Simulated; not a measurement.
Three rocksalt compounds, relaxed with r2SCAN. (Simulation; spin polarisation is off.)

```tsv
compound	a (Å)
LuSb	6.079
YSb	6.210
PbSe	6.177
```

(1) What is the misfit strain of a coherent LuSb film on PbSe?

(2) By Vegard's law, which share x of YSb in (LuSb)₁₋ₓ(YSb)ₓ matches the substrate?

Answers

(1) ε∥ = (a_sub − a_film)/a_film = (6.177 − 6.079)/6.079 = +1.61 %: the film is in tension in the plane. At this size it stays coherent only while very thin.

(2) (1 − x) × 6.079 + x × 6.210 = 6.177 gives x = (6.177 − 6.079)/(6.210 − 6.079) = 0.748.

Cost: 13 timed runs behind this took 0.87 to 20 s of wall time each (median 3.7 s), on 2 to 4 threads of Arm Neoverse V1 or Intel Xeon 6975P-C (Granite Rapids), where recorded. Some shared hosts; development build.
